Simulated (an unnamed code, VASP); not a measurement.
One calculation of Ta2H, two programs

```
Ta H
1.0
     2.76081    0.00000    0.00000
     0.00000    2.76081    0.00000
     0.00000    0.00000    5.51531
Ta H
2 1
Cartesian
  1.3804 1.3804 1.3830
  1.3804 1.3804 4.1323
  0.0000 0.0000 0.0000
```

Change from the starting cell: species swapped into the Ga2Cu type (P4/mmm, No. 123).

Alike in both runs: functional PBE; k mesh 16 × 16 × 8; occupations gaussian, width 0.1 eV; no spin polarisation.

The unnamed code relaxed the structure, and its values are those at the end. VASP's run is a single point on that final structure, the one shown.

|  | VASP | unnamed code |
| --- | --- | --- |
| version | VASP 6.6.1 | unnamed code |
| potentials or method | VASP PAW PBE potentials, release 64 (Ta_pv, H) | scalar-relativistic, plane waves, PAW |
| plane-wave cutoff (eV) | 520 | 420 |
| valence electrons in the cell | 23 | 27 |

The unnamed code gave:

- gap on the k mesh at the Fermi level (eV): none
- pressure (GPa): 0.0

**Question.** What did VASP give for the same quantities?

**Answer.** gap on the k mesh at the Fermi level (eV): none; pressure (GPa): 0.1.

A gap of «none» marks a metal or a gap that the smearing closes. The two sets of potentials don't hold the same shells in valence.

The runs have no spin-orbit coupling, so splittings on Ta are missing.

Cost of the runs:

- unnamed code: 49 s of wall time on 1 thread of an Arm Neoverse V1, started by `dft run input.yaml --threads 1 --pin off --max-ram 2048MiB --backend cpu --events-out ev --progress --plain --runs-dir out`.

Each run was timed once on a shared host, so it is rough. The unnamed code's time covers its whole relaxation, of 5 steps. The unnamed code was a development build. These times show the scale of the cost.
